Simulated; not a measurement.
Method: DFT PBE, scalar-relativistic, plane waves, PAW. All cells share a 420 eV cutoff and Γ-centred k meshes spaced at most about 0.3 Å⁻¹ (about 0.25 or finer for metals, 2π included). No spin polarisation.

These are static total energies at zero pressure.

Question: Order these relaxed structures of NbAlF3 by energy, lowest first, with the energy over the lowest of them.
1.

```xyz
10
Lattice="2.3345 1.3478 7.4587 -2.3345 1.3478 7.4587 0.0000 -2.6957 7.4587" Properties=species:S:1:pos:R:3 pbc="T T T"
Al    0.0000    0.0000    2.9056
Al    0.0000    0.0000   19.4703
Nb    0.0000    0.0000    7.4494
Nb    0.0000    0.0000   14.9266
F     0.7333   -1.3858    9.0081
F    -1.5668    0.0578    9.0081
F     0.8335    1.3280    9.0081
F    -0.7333    1.3858   13.3679
F     1.5668   -0.0578   13.3679
F    -0.8335   -1.3280   13.3679
```

2.

```xyz
10
Lattice="1.3585 -5.7449 0.0000 1.3585 5.7449 0.0000 0.0000 0.0000 8.5029" Properties=species:S:1:pos:R:3 pbc="T T T"
Al    1.3585    3.0457    6.3772
Al    1.3585   -3.0457    2.1257
Nb    0.0000    0.0000    0.0000
Nb    0.0000    0.0000    4.2514
F     1.3585    5.5797    6.3772
F     1.3585   -5.5797    2.1257
F     1.3585    1.6238    7.7628
F     1.3585    1.6238    4.9916
F     1.3585   -1.6238    0.7401
F     1.3585   -1.6238    3.5113
```

3.

```xyz
10
Lattice="4.7072 0.0000 0.0000 -2.3536 4.0766 0.0000 0.0000 0.0000 11.0185" Properties=species:S:1:pos:R:3 pbc="T T T"
Al    2.3536    1.3589    0.0000
Al    0.0000    2.7177    0.0000
Nb    0.0000    2.7177    5.5093
Nb    2.3536    1.3589    5.5093
F     1.4945    2.5885    1.0094
F    -1.4945    2.5885   10.0092
F     1.7183    0.0000    1.0094
F     0.8592    1.4881   10.0092
F    -0.8592    1.4881    1.0094
F     2.9889    0.0000   10.0092
```

Answer: 1 (0 meV/atom), 3 (22 meV/atom), 2 (152 meV/atom). Forms: cell 1 R-3; cell 3 P-31m; cell 2 Cmcm. Counting F atoms around Al and Nb (those within 1.25 times the shortest such distance or 1.15 times the sum of covalent radii, 1.27 where that leaves under three; a plus sign parts nearer from farther groups; the shortest distance is added where it exceeds 1.18 times the sum of covalent radii): cell 1 has Nb 6, Al 3; cell 3 has Nb 6+6 from 4.7 Å, Al 6; cell 2 has Nb 6, Al 2. All come from invented guesses.

For metals, differences of a few meV/atom aren't resolved. Weakly bound directions are ill-defined at this level, which has no dispersion term (R-3, P-31m), and this can change margins and order among such cells. A magnetic state wasn't ruled out in cells without spin, among them R-3, P-31m, Cmcm. Cells relaxed within their symmetry can be saddle points. Some types were kept out of the candidates beforehand, so the set may lack a known form.
